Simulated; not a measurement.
A free-standing chair-type functionalised monolayer of CSnFF was relaxed with 5 functionals in a plane-wave code, cell and atoms free, the symmetry of the start kept (meshes: PBE 12×12×1, r2SCAN 12×12×1, PBEsol 12×12×1, LDA 12×12×1, HSE06 6×6×1). All values are calculated for a non-magnetic cell, which may be hypothetical.

The LDA result:
```
CELL_PARAMETERS angstrom
3.63005 0.00000 0.00000
-1.81502 3.14371 0.00000
0.00000 0.00000 31.15693
ATOMIC_POSITIONS crystal
C 0.33333 0.66667 0.33050
Sn 0.66667 0.33333 0.31023
F 0.33333 0.66667 0.37521
F 0.66667 0.33333 0.24936
```
Two periodic directions, a and b.

In-plane lattice: a = 3.630 Å, b = 3.630 Å, γ = 120.0°; thickness between the outer nuclei 3.92 Å. Around C lie 1 F at 1.39 Å; around Sn lie 1 F at 1.90 Å; around F lie 1 C at 1.39 Å; around F lie 1 Sn at 1.90 Å.

Q: What lattice does PBE give?

A: a = 3.719 Å; the area differs by +5.0 % from LDA's. C is surrounded by 1 F at 1.42 Å; Sn is surrounded by 1 F at 1.93 Å; F is surrounded by 1 C at 1.42 Å (further sites aren't listed).

Q: What lattice does PBEsol give?

A: a = 3.671 Å; the area differs by +2.3 % from LDA's. Around C lie 1 F at 1.41 Å; around Sn lie 1 F at 1.91 Å; around F lie 1 C at 1.41 Å (further sites aren't listed).

Q: Held at the r2SCAN cell, what mean stress do LDA and PBE find, and does its sign point to their own minimum?

A: Yes. LDA -1.10 N/m, and its relaxed area is -2.3 % from r2SCAN's; PBE +1.19 N/m, and its relaxed area is +2.5 % from r2SCAN's. Compression counts positive, so a positive stress asks for a larger cell.

Wall times with 4 atoms in the input: LDA single point, 5.4 s; PBE band structure, 7.2 s; LDA relaxation, 26 s; PBEsol relaxation, 26 s; PBE relaxation, 43 s; r2SCAN relaxation, 49 s; HSE06 relaxation, 6.4 min. They ran on 4 threads of Arm Neoverse V2. Launch command: `dft run input.yaml --threads 4 --pin off --max-ram 5529MiB --backend cpu --events-out ev --progress --plain --runs-dir out`. This isn't a like-for-like benchmark. The hosts were shared, so the times are rough. The program was a development build.
